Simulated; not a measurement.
# Relaxing CsC3

These are results of an electronic-structure code, DFT r2SCAN, scalar-relativistic, plane waves, PAW, not measurements. Cutoff 500 eV, Γ-centred k mesh, Gaussian smearing, collinear spin, first started from parallel moments.

CsC3 was placed on the A15 structure type (Pm-3n, No. 223), with Cs in place of Si, C in place of Cr, at a guessed volume.

```
CELL_PARAMETERS angstrom
5.20842 0.00000 0.00000
0.00000 5.20842 0.00000
0.00000 0.00000 5.20842
ATOMIC_POSITIONS crystal
Cs 0.00000 0.00000 0.00000
Cs 0.50000 0.50000 0.50000
C 0.00000 0.50000 0.25000
C 0.00000 0.50000 0.75000
C 0.25000 0.00000 0.50000
C 0.75000 0.00000 0.50000
C 0.50000 0.75000 0.00000
C 0.50000 0.25000 0.00000
```

Steps on the 4×4×4 mesh (8 atoms). 6 of 6 steps are shown, and the free energy counts from the last. Trial steps that were taken back and renewals of the plane-wave basis can be among the rows.

| step | ΔF (meV/atom) | V (Å³/atom) | P (GPa) |
| --- | --- | --- | --- |
| 1 | 127.5 | 17.66 | 4.40 |
| 2 | 60.1 | 20.37 | 3.36 |
| 3 | 19.9 | 23.35 | 1.94 |
| 4 | 7.1 | 26.60 | -0.47 |
| 5 | 5.9 | 25.89 | -0.05 |
| 6 | 0.0 | 25.89 | 0.27 |

A final relaxation ran on a 6×6×6 mesh. The relaxed crystal, Pm-3n (No. 223):

```cif
data_structure
_symmetry_space_group_name_H-M 'Pm-3n'
_symmetry_Int_Tables_number 223
_cell_length_a 5.9359
_cell_length_b 5.9359
_cell_length_c 5.9359
_cell_angle_alpha 90.000
_cell_angle_beta 90.000
_cell_angle_gamma 90.000
_cell_volume 209.15
loop_
_atom_site_label
_atom_site_type_symbol
_atom_site_symmetry_multiplicity
_atom_site_Wyckoff_symbol
_atom_site_fract_x
_atom_site_fract_y
_atom_site_fract_z
_atom_site_occupancy
Cs1 Cs 2 a 0.00000 0.00000 0.00000 1
C1 C 6 c 0.00000 0.50000 0.25000 1
```

```json
{"Volume per atom": "26.14 Å³", "Density": "2.68 g/cm³", "Energy over the elements": "4.46 eV/atom", "Gap on the 6×6×6 mesh": "0 eV (a metal)", "Net moment per atom": "1.75 μB", "Largest site moment": "1.91 μB"}
```

Formation energies are uncorrected and refer to the elements' standard structures at the same level.

The final run used a 6×6×6 mesh on its 8-atom cell and 0.10 eV smearing. The k mesh leaves about 4 meV/atom of noise in metals. The magnetic state reached may not be the lowest.

Symmetry constrained the relaxation, so the result can be a saddle point.

Cost: 3 runs of about 3.1 core-minutes in all, on Intel Xeon 6975P-C (Granite Rapids) (shared hosts).